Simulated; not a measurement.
Method: DFT PBE, scalar-relativistic, plane waves, PAW. Cutoff 420 eV, Γ-centred meshes of about 0.25 Å⁻¹ or finer for metals and 0.3 Å⁻¹ for insulators (2π included), Gaussian smearing. No spin polarisation.

Temperature and zero-point effects are left out.

Two relaxed structures of Sc2GeTe5:

A. Space group Cmcm (No. 63), orthorhombic, a = 5.940 Å, b = 14.279 Å, c = 13.079 Å. Sc has 6 Te at 2.86–2.98 Å; around Ge lie 2 Te at 2.77 Å and 4 Te at 2.98–3.11 Å; around Te on a site of symmetry m lie 1 Te at 2.88 Å, 2 Sc at 2.91–2.92 Å and 1 Ge at 3.11 Å; around Te on a second site of symmetry m lie 1 Ge at 2.77 Å and 3 Sc at 2.92–2.98 Å; around Te on a site of symmetry m2m lie 2 Sc at 2.86 Å and 2 Ge at 2.98 Å.

B. Space group P-3m1 (No. 164), trigonal, a = 4.031 Å, c = 18.353 Å. Sc is surrounded by 3 Te at 2.83 Å and 3 Te at 3.03 Å; Ge has 6 Te at 2.87 Å; around Te on a site of symmetry 3m lie 3 Ge at 2.87 Å; Te on a second site of symmetry 3m has 3 Sc at 2.83 Å; Te on a site of symmetry -3m has 6 Sc at 3.03 Å.

Problem. Which form is favoured at zero pressure, and by what margin per atom?

Solution. They are level within the accuracy (2 meV/atom apart, with A the lower in these runs). A has space group Cmcm (No. 63), 34.7 Å³/atom and a gap of 0.52 eV on its mesh; B has space group P-3m1 (No. 164), 32.3 Å³/atom and no gap. A holds Te–Te pairs (shortest 2.88 Å); in B the shortest Te–Te distance is 4.03 Å. Both come from trial cells of a structure search.

The k mesh leaves some 4 meV/atom of noise in the energy of each metallic cell. No dispersion correction is applied, so the spacing and binding between layers, chains or molecules are poorly described (P-3m1), and this can change margins and order among such cells. Spin–orbit coupling, which can matter for Te, is left out. Kohn–Sham gaps at this level usually fall short of measured ones. The missing spin–orbit coupling can work the other way here. Trial moments fell under 0.15 μB along the way in P-3m1; another start might hold them. With atoms moved at random, B came back. A had no clear such test and can be a saddle point.

Wall time of the runs, where recorded: PBE single point (8 atoms), 14 s; PBE cell relaxation (2 runs, 8 to 16 atoms), 2.4 to 17 min each. They ran on one thread of Intel Xeon 6975P-C (Granite Rapids). Launch command: `dft run input.yaml --threads 1 --pin off --max-ram 2560MiB --backend cpu --events-out ev --progress --plain --runs-dir out`. This isn't a like-for-like benchmark. The hosts were shared with other jobs. The program was a development build.
